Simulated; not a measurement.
Level of theory: DFT PBE, scalar-relativistic, plane waves, PAW. All cells share a 420 eV cutoff and Γ-centred k meshes spaced about 0.3 Å⁻¹ or finer (0.25 for metals, 2π included). No spin polarisation in the final relaxations.

Temperature and zero-point effects are left out. All come from trial cells, and lower structures may exist.

Question: Order these relaxed structures of TiSeF2 by energy, lowest first, with the energy over the lowest of them.
1.

```cif
data_structure
_symmetry_space_group_name_H-M 'P4/mmm'
_symmetry_Int_Tables_number 123
_cell_length_a 3.9208
_cell_length_b 3.9208
_cell_length_c 4.9364
_cell_angle_alpha 90.000
_cell_angle_beta 90.000
_cell_angle_gamma 90.000
_cell_volume 75.88
loop_
_atom_site_label
_atom_site_type_symbol
_atom_site_symmetry_multiplicity
_atom_site_Wyckoff_symbol
_atom_site_fract_x
_atom_site_fract_y
_atom_site_fract_z
_atom_site_occupancy
Ti1 Ti 1 a 0.00000 0.00000 0.00000 1
Se1 Se 1 b 0.00000 0.00000 0.50000 1
F1 F 2 f 0.50000 0.00000 0.00000 1
```

2.

```cif
data_structure
_symmetry_space_group_name_H-M 'P6mm'
_symmetry_Int_Tables_number 183
_cell_length_a 3.7607
_cell_length_b 3.7607
_cell_length_c 5.0383
_cell_angle_alpha 90.000
_cell_angle_beta 90.000
_cell_angle_gamma 120.000
_cell_volume 61.71
loop_
_atom_site_label
_atom_site_type_symbol
_atom_site_symmetry_multiplicity
_atom_site_Wyckoff_symbol
_atom_site_fract_x
_atom_site_fract_y
_atom_site_fract_z
_atom_site_occupancy
Ti1 Ti 1 a 0.00000 0.00000 0.16046 1
Se1 Se 1 a 0.00000 0.00000 0.70895 1
F1 F 2 b 0.33333 0.66667 0.19177 1
```

Answer: 1 (0 meV/atom), 2 (226 meV/atom). Forms: 1 P4/mmm; 2 P6mm. Counting F or Se atoms around Ti (for each partner element, those within 1.25 times its shortest distance or 1.15 times the sum of covalent radii, where it is the nearest in units of that sum or under 1.3; a plus sign parts groups by distance over the sum of covalent radii): cell 1 has Ti 6; cell 2 has Ti 1+7.

With atoms moved at random, P4/mmm (by 39 meV/atom) fell into a lower structure. Without a clear test, and held by symmetry: P6mm. Some types were kept out of the candidates beforehand, so the set may lack a known form.

Timing: 4 of the runs behind this (inputs of 4 atoms; 2 unconverged or failed) lasted 31 to 92 s of wall time each, on one thread of Intel Xeon Platinum 8488C (Sapphire Rapids). Launch command: `dft run input.yaml --threads 1 --pin off --max-ram 2560MiB --backend cpu --events-out ev --progress --plain --runs-dir out`. The hosts were shared, and the program was a development build.
